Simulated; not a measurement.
# Li started in the widest void in cubic perovskite BaZrO3, 41 atoms, charge 0

All numbers come from an electronic-structure code (PAW, plane waves, no spin–orbit coupling) at the single k point (¼, ¼, ¼) without its symmetry partners. The atoms were relaxed with PBEsol in a fixed cell; other functionals are single points on those atoms unless said otherwise. The valence top and gap of the host come from its small cell on a dense mesh, with the band extrema sought between the mesh points, lined up by the mean potential, PBEsol gap 3.17 eV, r²SCAN gap 3.78 eV.

Relaxed structure:

```yaml
crystal:
  lattice:
    - [8.36196, 0.00000, 0.00000]
    - [0.00000, 8.36196, 0.00000]
    - [0.00000, 0.00000, 8.36196]
  atoms:
    - { symbol: Ba, position: [0.00054, 0.00182, 0.00080] }
    - { symbol: Ba, position: [0.99882, 0.99845, 0.49899] }
    - { symbol: Ba, position: [0.99831, 0.49973, 0.99751] }
    - { symbol: Ba, position: [0.95821, 0.49971, 0.49674] }
    - { symbol: Ba, position: [0.49985, 0.99917, 0.99884] }
    - { symbol: Ba, position: [0.50204, 0.00214, 0.49937] }
    - { symbol: Ba, position: [0.50257, 0.50059, 0.00204] }
    - { symbol: Ba, position: [0.54222, 0.50092, 0.50305] }
    - { symbol: Zr, position: [0.25108, 0.25067, 0.24974] }
    - { symbol: Zr, position: [0.25023, 0.25080, 0.74926] }
    - { symbol: Zr, position: [0.25038, 0.75008, 0.24986] }
    - { symbol: Zr, position: [0.24955, 0.74997, 0.74932] }
    - { symbol: Zr, position: [0.75122, 0.24677, 0.24618] }
    - { symbol: Zr, position: [0.75042, 0.24675, 0.75310] }
    - { symbol: Zr, position: [0.75020, 0.75395, 0.24627] }
    - { symbol: Zr, position: [0.74942, 0.75402, 0.75314] }
    - { symbol: O, position: [0.23800, 0.25657, 0.99993] }
    - { symbol: O, position: [0.26838, 0.26494, 0.49991] }
    - { symbol: O, position: [0.26194, 0.74372, 0.99910] }
    - { symbol: O, position: [0.23281, 0.73559, 0.49905] }
    - { symbol: O, position: [0.76696, 0.24927, 0.00000] }
    - { symbol: O, position: [0.73998, 0.25044, 0.49994] }
    - { symbol: O, position: [0.73411, 0.75129, 0.99940] }
    - { symbol: O, position: [0.76018, 0.75028, 0.49949] }
    - { symbol: O, position: [0.00156, 0.27111, 0.26377] }
    - { symbol: O, position: [0.00017, 0.22849, 0.73729] }
    - { symbol: O, position: [0.00014, 0.73181, 0.23491] }
    - { symbol: O, position: [0.99854, 0.77134, 0.76320] }
    - { symbol: O, position: [0.50180, 0.23008, 0.23531] }
    - { symbol: O, position: [0.50018, 0.26962, 0.76460] }
    - { symbol: O, position: [0.50012, 0.77213, 0.26126] }
    - { symbol: O, position: [0.49877, 0.72956, 0.73588] }
    - { symbol: O, position: [0.23168, 0.00086, 0.25476] }
    - { symbol: O, position: [0.26867, 0.99988, 0.74408] }
    - { symbol: O, position: [0.27439, 0.50081, 0.26459] }
    - { symbol: O, position: [0.22508, 0.49989, 0.73426] }
    - { symbol: O, position: [0.77323, 0.00071, 0.24932] }
    - { symbol: O, position: [0.72623, 0.00012, 0.75048] }
    - { symbol: O, position: [0.73442, 0.50072, 0.24997] }
    - { symbol: O, position: [0.76585, 0.50011, 0.74948] }
    - { symbol: Li, position: [0.25022, 0.50022, 0.49861] }
```

Chemical potentials μ are those of reference phases of the elements at zero temperature by the same functional (the usual solids, diamond for C, grey Sn, and the molecules H2, N2, O2, F2, Cl2, Br2 and S8).

```tsv
functional	E(defect) − E(host) − Σ nμ + q·E_VBM (eV)	monopole (eV)	alignment (eV)	formation energy at E_F = VBM (eV)	moment (μB)	wall time, shared host
PBEsol	1.90	0.00	0.00	1.90	1.0	120 s on 8 threads of Platinum 8259CL (relaxation)
r²SCAN	2.38	0.00	0.00	2.38	1.0	50 s on 8 threads of Platinum 8259CL
```

r²SCAN one-electron levels near the gap (the ten most localised at most), from the host's valence top:

| level (eV) | spin | filling | atoms sharing it | element of the atom with most weight |
| --- | --- | --- | --- | --- |
| -0.27 | up | 1.00 | 14.9 | spread |
| -0.27 | down | 1.00 | 14.9 | spread |
| -0.21 | up | 1.00 | 22.9 | spread |
| -0.21 | down | 1.00 | 22.9 | spread |
| -0.17 | down | 1.00 | 22.4 | spread |
| -0.16 | up | 1.00 | 22.4 | spread |
| -0.12 | up | 1.00 | 19.6 | spread |
| -0.12 | down | 1.00 | 19.7 | spread |
| -0.11 | down | 1.00 | 19.2 | spread |
| -0.10 | up | 1.00 | 19.1 | spread |

All elements are taken at their own reference at once; growth conditions shift these energies, within the limits that competing phases set.

The ideal cubic host may itself distort, and that gain is in these energies.

One k point and a cell of this size can leave errors of several tenths of an eV in such numbers.

Hardware used for the timed runs behind this: 7 to 8 threads of Intel Xeon Platinum 8259CL (where recorded). Some machines were shared with other jobs. The program was a development build.
